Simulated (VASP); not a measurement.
Runs of VASP 6.6.1 on ZrS2. The cell holds a slab with vacuum, 3 atoms: a = 3.652 Å, b = 3.652 Å, c = 32.000 Å, α = 90.00°, β = 90.00°, γ = 120.00°. The cell was built by a generator and needn't be a form met in nature.

```csv
cell,k mesh,smearing,gap on the mesh (eV),largest force (eV/Å)
"P-3m1, 123.23 Å³/atom",9 × 9 × 1,gaussian 0.02 eV,1.14,(b)
"P-3m1, 123.23 Å³/atom",6 × 6 × 1,gaussian 0.1 eV,(a),0.01
"P-3m1, 123.0 Å³/atom",9 × 9 × 1,gaussian 0.02 eV,1.13,-
"P-3m1, 132.24 Å³/atom",6 × 6 × 1,gaussian 0.1 eV,0.89,1.91
```

Alike in all rows: task single point; level PBE+D3(BJ); potentials or basis VASP PAW PBE potentials, release 64 (Zr_sv, S); no spin polarisation; cutoff (eV) 520.

Task: Estimate the missing entries.

Result: (a) 1.11; (b) 0.02.

A k mesh can miss the band edges, and the runs leave out spin-orbit coupling on Zr.

Run times: 4 timed runs behind this (PBE+D3(BJ) single point; inputs of 3 atoms) took 53 to 70 s of wall time each, on one MPI rank of Intel Xeon 6975P-C (Granite Rapids). The hosts were shared with other jobs, which can slow a run.
